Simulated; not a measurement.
## Is this LiBH4 structure a true minimum?

The structure comes from a generated guess, relaxed at this level; another structure or a mixture of phases may lie lower.

All numbers below come from an electronic-structure code, DFT PBE, scalar-relativistic, plane waves, PAW. Cutoff 420 eV; k points 4×6×4 on the computed 24-atom cell (Γ-centred); Gaussian smearing, width 0.02 eV; no spin polarisation.

The cell below (24 atoms, space group Pnma (No. 62)) is relaxed within its symmetry.

```
Li B H
1.0
     7.46717    0.00000    0.00000
     0.00000    4.39305    0.00000
     0.00000    0.00000    6.51703
Li B H
4 4 16
Direct
  0.84568 0.75000 0.38821
  0.65432 0.25000 0.88821
  0.34568 0.75000 0.11179
  0.15432 0.25000 0.61179
  0.81957 0.25000 0.58458
  0.68043 0.75000 0.08458
  0.31957 0.25000 0.91542
  0.18043 0.75000 0.41542
  0.72220 0.02556 0.58711
  0.22220 0.47444 0.91289
  0.72220 0.47444 0.58711
  0.22220 0.02556 0.91289
  0.58825 0.75000 0.24071
  0.41175 0.25000 0.75929
  0.08704 0.75000 0.56970
  0.91296 0.25000 0.43030
  0.91175 0.25000 0.74071
  0.08825 0.75000 0.25929
  0.58704 0.75000 0.93030
  0.77780 0.97444 0.08711
  0.27780 0.52556 0.41289
  0.77780 0.52556 0.08711
  0.27780 0.97444 0.41289
  0.41296 0.25000 0.06970
```

For the test it was strained at random (σ = 1.5 % a component), the atoms were moved at random (σ = 0.05 Å), and all was relaxed again on a coarse 4×2×2 mesh (in the run’s order of axes) with 0.10 eV smearing, with no symmetry imposed.

Task: Is the structure stable against such a distortion?

Result: It returns, within 1 meV/atom of the unmoved cell on that mesh and with the same symmetry when read at 0.1 Å (P1 at 0.01 Å, so small strains and shifts remain). So it is stable against the distortions that fit this cell and that this random move excites. Modes that don't fit the cell aren't tested.

Wall times with 24 atoms in the input, where recorded: PBE single point, 5.5 s; PBE cell relaxation (2 runs), 47 s to 2.3 min each. They ran on one thread of Arm Neoverse V1. Launch command: `dft run input.yaml --threads 1 --pin off --max-ram 2560MiB --backend cpu --events-out ev --progress --plain --runs-dir out`. Each time covers all that its run computed. The hosts were shared, so the times are rough. The program was a development build.
